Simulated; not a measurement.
# ThSb2 (UAs2 type): exact exchange against the cheap answer

Aim: see how the gap and pressure of ThSb2 (UAs2 type) move with the amount and range of exact exchange, and what each run costs.

Method: DFT at several levels, plane waves, PAW.

3 further runs of the same task are left out: 1 for a known fault of the program, 1 that didn't finish, 1 set aside as unsound or not needed.

### Step 1. The structure to begin with

Symmetry: P4/nmm, No. 129, tetragonal system. Conventional cell: a = 4.389 Å, b = 4.389 Å, c = 9.021 Å, α = 90.00°, β = 90.00°, γ = 90.00°. Th (site symmetry 4mm) has 9 Sb at 3.20 to 3.33 Å as nearest neighbours. Around Sb (site symmetry 4mm) lie 5 Th at 3.20 to 3.24 Å. Sb (site symmetry -4m2) has 4 Sb at 3.10 Å and 4 Th at 3.33 Å as nearest neighbours.

As a file:

```
Th Sb
1.0
     4.38937    0.00000    0.00000
     0.00000    4.38937    0.00000
     0.00000    0.00000    9.02061
Th Sb
2 4
Direct
  0.50000 0.00000 0.27748
  0.00000 0.50000 0.72252
  0.50000 0.00000 0.63663
  0.00000 0.50000 0.36337
  0.00000 0.00000 0.00000
  0.50000 0.50000 0.00000
```

An earlier run on this cell at PBE gave 2.26 GPa at 28.966 Å³/atom (6×6×4 mesh), a metal on this mesh.

All runs below keep this geometry.

Levels to run, all on a 4×4×2 mesh: PBE; HSE06 form (fraction 0.35); HSE06 form (fraction 0.35, screening 0.1 Å⁻¹). Hardware: 8 threads of Arm Neoverse V2, shared host.

### Step 2. PBE

The input, input.yaml:

```yaml
crystal:
  lattice:
    - [4.3893744252, 0.0, 0.0]
    - [0.0, 4.3893744252, 0.0]
    - [0.0, 0.0, 9.0206123155]
  atoms:
    - { symbol: Th, position: [0.5, 0.0, 0.2774785196] }
    - { symbol: Th, position: [0.0, 0.5, 0.7225214804] }
    - { symbol: Sb, position: [0.5, 0.0, 0.6366286403] }
    - { symbol: Sb, position: [0.0, 0.5, 0.3633713597] }
    - { symbol: Sb, position: [0.0, 0.0, 0.0] }
    - { symbol: Sb, position: [0.5, 0.5, 0.0] }
basis:
  ecutwfc: 420
  ecutrho_ratio: 4
kpoints:
  mp_grid: { grid: [4, 4, 2] }
hamiltonian:
  xc: pbe
scf:
  occupations: { method: gaussian, width: 0.05 }
output:
  forces: true
  stress: true
  eigenvalues: true
  populations: true
  hubbard: { sites: [{ species: Th, l: f }] }
  write_density: true
  write_potential: true
  elf: true
  volumetric_format: npy
```

Run with:

```bash
dft run input.yaml --threads 8 --pin off --max-ram 12288MiB --backend cpu --events-out ev --progress --plain --runs-dir out
```

The program printed:

```text
Warning: RAYON_NUM_THREADS=8 ignored (pool sized by the plan → 8); use --threads N
Th: projections on atomic orbitals take those of the free atom [Xe 4f14 5d10] 5f0 6s2 6p6 6d2 7s2, of charge +0.00 (hamiltonian.pseudopotentials.projection_atoms); the dataset's partial waves leave at most 9.8e-5 of an orbital's norm unspanned inside its sphere
Engine: dft, aarch64-unknown-linux-gnu
Pseudopotentials: kind: paw
Pseudopotential: Th, paw, valence charge 12, recommended cutoff 420 eV (normal), Th.paw
Pseudopotential: Sb, paw, valence charge 15, recommended cutoff 420 eV (normal), Sb.paw
Functional definition: PBE
  parameter kappa = 0.804
  parameter beta = 0.06672455060314922
  exchange = pbe_x(kappa = kappa, mu = beta*pi^2/3)
  correlation = pbe_c(beta = beta)
Crystal: 6 atoms, lattice volume = 173.797 Å³
Basis set: ecut = 420 eV, 3439 PW (Γ), exchange–correlation on 60×60×128 points (8 copies of the dense FFT grid, shifted against one another)
Bands: 51, of which v1, the nominal top of the filled ones, is band 42 counted from 1 (41 counted from 0)
Symmetry: 16 space group operations
Space group: P4/nmm (ITA 129), of the structure as read, at distance tolerance 5.6e-5 Å
k-points: 12 of 32
Non-local potential: Th, projectors of the file, l = 0: 3, l = 1: 2, l = 2: 2, l = 3: 3
Non-local potential: Sb, projectors of the file, l = 0: 2, l = 1: 2, l = 2: 2, l = 3: 2
PAW form: soft (Blöchl's): semilocal exchange-correlation on the pseudo side does not see the compensation charge
PAW one-centre angular grid: Th, 590 points (default); XC on 64 Gauss nodes
PAW one-centre angular grid: Sb, 590 points (default); XC on 64 Gauss nodes
Initial density: superposition of atomic densities (neutral atoms: chi_scale 0, normalization atom), corrected by the library's trained network
Initial wavefunctions: pseudopotential atomic-orbital guess
Functional: x = pbe(κ = 0.804, μ = 0.2195149727645171), c = pbe(β = 0.06672455060314922)
SCF iter   1: F=—  HF=-52409.964949 eV  |F-HF|=—  |Δ(HF+E_count)|=         —  Δρ=5.74e-3  dr2=5.14e-2  ethr=1.77e-3  ⟨swp⟩=6.8  Hψ=2344  notcnv=0
preconditioner: auto → Kerker (q_TF=auto, 2.417 Å⁻¹)  [metal: Δε(μ)=0.044 eV  Ē_g=5.741 eV  σ=0.050 eV  W_gap=0.47  n_scr=38 (ndim 8)  ℏωp=14.9 eV  f_vac=0.000  D(μ)=5.06/eV (n_scr^D=38)]
SCF iter   2: F=—  HF=-52409.971311 eV  |F-HF|=—  |Δ(HF+E_count)|=   6.36e-3  Δρ=3.37e-3  dr2=2.02e-2  ethr=6.12e-5  ⟨swp⟩=2.1  Hψ=856  notcnv=0  defer=7
SCF iter   3: F=—  HF=-52409.977204 eV  |F-HF|=—  |Δ(HF+E_count)|=   5.89e-3  Δρ=6.53e-4  dr2=6.25e-4  ethr=2.40e-5  ⟨swp⟩=2.0  Hψ=725  notcnv=0  defer=7
SCF iter   4: F=—  HF=-52409.977064 eV  |F-HF|=—  |Δ(HF+E_count)|=   1.40e-4  Δρ=2.91e-4  dr2=1.57e-4  ethr=7.44e-7  ⟨swp⟩=2.0  Hψ=1050  notcnv=0  defer=7
SCF iter   5: F=—  HF=-52409.977063 eV  |F-HF|=—  |Δ(HF+E_count)|=   1.08e-6  Δρ=9.70e-5  dr2=5.00e-5  ethr=1.87e-7  ⟨swp⟩=2.0  Hψ=1056  notcnv=0  defer=7
SCF iter   6: F=—  HF=-52409.977036 eV  |F-HF|=—  |Δ(HF+E_count)|=   2.69e-5  Δρ=5.33e-5  dr2=1.20e-5  ethr=5.95e-8  ⟨swp⟩=1.2  Hψ=576  notcnv=0  defer=7
SCF iter   7: F=—  HF=-52409.977034 eV  |F-HF|=—  |Δ(HF+E_count)|=   1.14e-6  Δρ=2.02e-5  dr2=1.75e-6  ethr=1.42e-8  ⟨swp⟩=2.8  Hψ=1028  notcnv=0  defer=7
SCF iter   8: F=-52409.977034 eV  HF=-52409.977034 eV  |F-HF|=3.57e-9  |Δ(HF+E_count)|=   2.44e-7  Δρ=3.45e-6  dr2=2.30e-8  ethr=1.19e-10  ⟨swp⟩=16.1  Hψ=5242  notcnv=0
SCF 1 converged in 8 iterations: F = -52409.977034 eV  dr2 = 2.30e-8
SCF converged after 8 iterations
Free energy (F): -52409.977034 eV
Harris-Foulkes:  -52409.977034 eV  (|F-HF|=3.57e-9)
Internal energy: -52409.969541 eV  (E = F + TS)
E sigma→0 (E₀):  -52409.973288 eV
Entropy (-TS):   -0.007493 eV (-1.249 meV/atom)
Fermi energy:    12.719600 eV
--- Per-component energies (eV) ---
  E_band       = -557.366270
  E_kinetic    = 1283.190676
  E_local      = -6876.593303  (includes V_loc(G=0)·N_el)
  E_nonlocal   = 1770.784638
  E_hartree    = 3044.148432
  E_xc         = -1333.208073
  E_vxc        = -742.855107  (∫ρ·V_xc dr)
  E_paw        = -42404.237155  (= ΣΔE_a)
  E_vpaw       = -2080.188526  (= ΣTr[D̂ρ^β])
  E_aug_tail   = -0.000007  (compensation charges beyond the density's cutoff)
  E_ewald      = -7894.054749
  E_smearing   = -0.007493  (= −TS)
  E_closure    = -0.000000  (closes the sum)
  Σ components = -52409.977034   (vs F -52409.977034, Δ=0.00e0)
--- Forces (eV/Å), atoms counted from 1 ---
  atom   1  Th     0.00000000     0.00000000     0.06956272
  atom   2  Th    -0.00000000     0.00000000    -0.06956272
  atom   3  Sb     0.00000000     0.00000000     0.05225384
  atom   4  Sb     0.00000000     0.00000000    -0.05225384
  atom   5  Sb     0.00000000     0.00000000     0.00000000
  atom   6  Sb     0.00000000     0.00000000    -0.00000000
  max |Σ_I F_I| component: 1.91e-17 eV/Å
--- Stress (GPa, compression-positive) ---
        1.800992       0.000000       0.000000
        0.000000       1.800992       0.000000
        0.000000       0.000000       2.404916
  P = ⅓ Tr σ = 2.0023 GPa (20.023 kbar)
--- Band table (eV; the first three rows and the last of 12) ---
  k-point 0: bands = ["-26.9282", "-26.9267", "-16.4243", "-16.3517", "-16.2483", "-16.2218", "-16.2218", "-16.2047", "-16.1752", "-16.1736", "-16.1736", "-16.1133", "-15.3229", "-15.3178", "-15.2983", "-15.2983", "-15.2964", "-15.2909", "-15.2909", "-15.2903", "-15.2652", "-15.2615", "-5.1369", "-4.9305", "-4.8286", "-4.8286", "-4.8003", "-4.8003", "1.1180", "3.5826", "3.9140", "6.1994", "8.9035", "9.2162", "9.2162", "9.8499", "10.8891", "11.4746", "11.4746", "12.3999", "12.5667", "12.5667", "13.2706", "14.1326", "14.1326", "14.1487", "14.4692", "14.5111", "14.5347", "14.5347", "14.6208"]
  k-point 1: bands = ["-26.9279", "-26.9270", "-16.4243", "-16.3517", "-16.2483", "-16.2217", "-16.2217", "-16.2047", "-16.1752", "-16.1736", "-16.1736", "-16.1133", "-15.3229", "-15.3178", "-15.2983", "-15.2983", "-15.2964", "-15.2909", "-15.2909", "-15.2903", "-15.2653", "-15.2615", "-5.0484", "-5.0257", "-4.8202", "-4.8202", "-4.8088", "-4.8088", "1.2677", "3.0820", "4.1902", "6.2006", "8.9186", "9.2324", "9.2324", "10.7672", "10.7796", "11.3684", "11.3684", "11.9545", "12.6700", "12.6700", "12.9497", "13.5514", "14.1990", "14.1990", "14.2739", "14.4400", "14.4400", "14.6208", "14.8412"]
  k-point 2: bands = ["-26.9250", "-26.9240", "-16.3890", "-16.3352", "-16.2621", "-16.2150", "-16.2147", "-16.2130", "-16.1907", "-16.1810", "-16.1806", "-16.1261", "-15.3224", "-15.3188", "-15.2996", "-15.2985", "-15.2972", "-15.2921", "-15.2919", "-15.2898", "-15.2632", "-15.2605", "-5.0815", "-4.9949", "-4.9680", "-4.9242", "-4.7972", "-4.7773", "1.6247", "3.9271", "4.3526", "4.8294", "8.4224", "9.7193", "10.0642", "10.2355", "10.3696", "10.9797", "11.0325", "11.4894", "11.7927", "13.1973", "13.2948", "13.5735", "13.6674", "13.9729", "14.2000", "14.5505", "14.5647", "14.7225", "14.8738"]
  k-point 11: bands = ["-26.9167", "-26.9167", "-16.3315", "-16.3315", "-16.2942", "-16.2942", "-16.2275", "-16.2275", "-16.1688", "-16.1688", "-16.1291", "-16.1291", "-15.3189", "-15.3189", "-15.3005", "-15.3005", "-15.2918", "-15.2918", "-15.2911", "-15.2911", "-15.2570", "-15.2570", "-5.0498", "-5.0498", "-5.0362", "-5.0362", "-4.9272", "-4.9272", "3.6504", "3.6504", "4.0497", "4.0497", "7.3366", "7.3366", "9.7779", "9.7779", "10.6428", "10.6428", "11.6360", "11.6360", "12.1142", "12.1142", "14.3470", "14.3470", "14.3785", "14.3785", "14.6985", "14.6985", "14.8002", "14.8002", "14.8748"]
--- Löwdin populations: 6 sites ---
  site symbol       q [e]
     0     Th     11.9983
     1     Th     11.9983
     2     Sb     15.0493
     3     Sb     15.0493
     4     Sb     14.8690
     5     Sb     14.8690
  spilling = 0.001988 (of n_electrons = 84.000000)
--- Occupation matrices: 2 shells (Löwdin-built; ε = 2.00e-2, provisional) ---
  Th0 f_5F: site group C4v (4mm)
  Th0 f_5F -      Tr n = 0.3019  λ = 0.027 0.027 0.035 0.036 0.045 0.066 0.066  [5× z3 0.20 E(0.40) | 2× xz2 0.29 E(1.00)]
  Th1 f_5F: site group C4v (4mm)
  Th1 f_5F -      Tr n = 0.3019  λ = 0.027 0.027 0.035 0.036 0.045 0.066 0.066  [5× z3 0.20 E(0.40) | 2× xz2 0.29 E(1.00)]
  Tr n, λ and their labels are of the run-group-symmetrised matrices; stabiliser: 32 of 32 elements of G0×{1,Θ} (closed), max defect 1.9e-16 at τ = 4.2e-3
```

Wall time 1.4 s (8 threads of Arm Neoverse V2, shared host); peak memory 0.76 GiB.

In short: volume 28.966 Å³/atom, pressure 2.00 GPa, a metal on this mesh.

Density in a lattice plane of the grid's cell (edges 4.39 and 9.02 Å, at 0.000 of the third edge), which holds Th and Sb.

Values in e/Å³, 12 rows by 6 columns:
```
 1.58  0.47  0.09  0.04  0.09  0.47
 0.19  0.13  0.08  0.07  0.08  0.13
 0.09  0.12  0.28  0.51  0.28  0.12
 0.08  0.20  1.38 14.76  1.38  0.20
 0.06  0.15  0.88  6.41  0.88  0.15
 0.04  0.07  0.20  0.36  0.20  0.07
 0.06  0.06  0.18  0.44  0.18  0.06
 0.08  0.14  1.15  1.31  1.15  0.14
 0.09  0.16  1.43  0.75  1.43  0.16
 0.19  0.18  0.43  0.86  0.43  0.18
 1.58  0.52  0.16  0.11  0.16  0.52
23.14  1.80  0.17  0.07  0.17  1.80
```
Columns run along the first of these edges and rows up along the second, over one cell in 6 and 12 even steps from the bottom left corner. Atoms in the plane (fractional): Th at (0.50, 0.28), Sb at (0.50, 0.64), Sb at (0.00, 0.00).

ELF in the same plane.

Ten even steps from ' ' (0.00) to '@' (0.81):
```
  ..====--..  ..--====..
==++++==::      ::==++++
%%##++--..........--++##
====----==++++++==----==
::::==****++==++****==::
::==####==::..::==####==
::==##++--      --++##==
..--##++--      --++##--
  ..++**++==--==++**++..
    ::++##########++::  
    ....::==++==::....  
....    --##%%##--    ..
::....--%%@@@@@@%%--....
::....##@@--  --@@##....
::....**@@==  ==@@**....
==--::==@@@@%%@@@@==::--
%%%%**----++++++----**%%
==++****--......--****++
  ..==++++::..::++++==..
    --====::..::====--  
```
Columns run along the first of these edges and rows up along the second, over one cell in 12 and 20 even steps from the bottom left corner. Atoms in the plane (fractional): Th at (0.50, 0.28), Sb at (0.50, 0.64), Sb at (0.00, 0.00).

Both are smooth fields of the valence electrons: close to the nuclei they are not physical.

Maxima of ELF outside the ion cores: 0.68 beside Sb, off the lines to its neighbours, 1.4 Å from Sb; 0.61 on the Sb–Th line, 1.4 Å from Sb; 0.47 on the Sb–Sb line, 1.4 Å from Sb.

(Part 1 of 3 ends here.)
